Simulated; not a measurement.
## 4 guesses for SiRuCl and where they end

All numbers below come from DFT PBE, scalar-relativistic, plane waves, PAW. Settings: cutoff 420 eV, Γ-centred meshes spaced at most about 0.3 Å⁻¹, and about 0.25 Å⁻¹ or finer for metals (2π included), Gaussian smearing. Collinear spin in cells that started with moments and kept them past the coarse steps, no spin elsewhere.

Each guess was relaxed in cell and atoms at zero pressure, within the symmetry of its start. All energies are static (0 K, no zero-point motion). Coordination counts Cl atoms around Ru and Si (those within 1.25 times the shortest such distance or 1.15 times the sum of covalent radii; the shortest distance is added where it is long for a bond).

```tsv
guess	made from	start group	V start (Å³/atom)	end group	V end (Å³/atom)	coordination at the end	gap on mesh (eV)	largest moment (μB)	E over the lowest end (meV/atom)
1	RbCaAs type	P4/nmm	22.2	?	?	?	?	?	?
2	SrAgSb type	P6_3/mmc	19.8	P6_3/mmc	16.6	Si 5 from 2.7 Å, Ru 6 from 3.0 Å	0	1.4	553
3	ErCoC type	P4_2/mmc	17.6	P4_2/mmc	19.5	Si 8 from 3.5 Å, Ru 4	0	-	0
4	TbCoC type	Pmmm	17.7	Pmmm	21.5	Si 4 from 2.8 Å, Ru 8 from 3.6 Å	0	1.4	288
```

Guess 1 as it starts:

```
Si Ru Cl
1.0
     4.42398    0.00000    0.00000
     0.00000    4.42398    0.00000
     0.00000    0.00000    6.80487
Si Ru Cl
2 2 2
Cartesian
  2.2120 0.0000 1.2566
  0.0000 2.2120 5.5483
  0.0000 2.2120 2.5380
  2.2120 0.0000 4.2669
  2.2120 2.2120 0.0000
  0.0000 0.0000 0.0000
```

**Question.** Fill in the missing row: what does this guess relax into, and where does it rank?

**Answer.** It ends in space group P4/nmm (No. 129), with a = 3.974 Å, c = 7.227 Å, 19.0 Å³/atom and no gap, without spin. It lies 173 meV/atom over the lowest end, above guess 3 and below guess 4. The shortest distance is 2.12 Å (Si–Ru) in this end and 2.24 Å (Si–Ru) in the lowest (guess 3).

```cif
data_structure
_symmetry_space_group_name_H-M 'P4/nmm:1'
_symmetry_Int_Tables_number 129
_cell_length_a 3.9743
_cell_length_b 3.9743
_cell_length_c 7.2274
_cell_angle_alpha 90.000
_cell_angle_beta 90.000
_cell_angle_gamma 90.000
_cell_volume 114.16
loop_
_atom_site_label
_atom_site_type_symbol
_atom_site_symmetry_multiplicity
_atom_site_Wyckoff_symbol
_atom_site_fract_x
_atom_site_fract_y
_atom_site_fract_z
_atom_site_occupancy
Si1 Si 2 c 0.50000 0.00000 0.24214 1
Ru1 Ru 2 c 0.00000 0.50000 0.46432 1
Cl1 Cl 2 a 0.50000 0.50000 0.00000 1
```

The zero of energy is the elements' standard structures at the same level (Cl₂ as a molecule); no fitted shifts are applied.

**Question.** Is the lowest end bound against the elements?

**Answer.** No: its formation energy is +0.59 eV/atom. A positive value: parting into the elements would lower its energy.

The magnetic state reached may not be the lowest. Cells relaxed within their symmetry can be saddle points. A lower structure may well exist outside this small set. Some structure types and database cells were kept out of the candidates from the start, so a known form may be missing.

Cost: 4 of the runs behind this (PBE cell relaxation; inputs of 3 to 6 atoms) took 55 s to 4.2 min of wall time each, on one thread of Arm Neoverse V1. Launch command: `dft run input.yaml --threads 1 --pin off --max-ram 2560MiB --backend cpu --events-out ev --progress --plain --runs-dir out`. The hosts were shared, so the times are rough. The program was a development build.
